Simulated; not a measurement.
The calculation used DFT PBE, scalar-relativistic, plane waves, PAW. Cutoff 420 eV, Γ-centred meshes of about 0.25 Å⁻¹ or finer for metals and 0.3 Å⁻¹ for insulators (2π included), Gaussian smearing. No spin polarisation.

A search over trial structures of Y2Se gave this relaxed cell.

```yaml
crystal:
  lattice:
    - [1.94897, 1.12524, 6.39462]
    - [-1.94897, 1.12524, 6.39462]
    - [0.00000, -2.25047, 6.39462]
  atoms:
    - { symbol: Y, position: [0.75705, 0.75705, 0.75705] }
    - { symbol: Y, position: [0.24295, 0.24295, 0.24295] }
    - { symbol: Se, position: [0.00000, 0.00000, 0.00000] }
```

Task: Does it survive phonon and random-displacement tests?

Result: As far as tested, yes. The phonons on a 2×2×2 q mesh of the computed 3-atom cell show no imaginary mode. (Phonon run: 12×12×12 k mesh, Gaussian smearing of 0.10 eV.) After random moves of the atoms it relaxes back. The optical modes at Γ run from 111 to 199 cm⁻¹, and the highest mode on the mesh lies at 205 cm⁻¹. The cell is of the anti-cadmium chloride type. Around Y lie 3 Se at 2.84 Å, 9 Y at 3.69–3.90 Å and 3 Y at 4.13 Å; around Se lie 6 Y at 2.84 Å.

Phonons of metals hang on the k mesh and the smearing.

Wall times, where recorded: PBE cell relaxation (3 atoms), 2.5 min on one thread; PBE phonon run, 17 min on 3 threads. They ran on Arm Neoverse V1. This isn't a like-for-like benchmark. The hosts were shared, so the times are rough. The program was a development build.
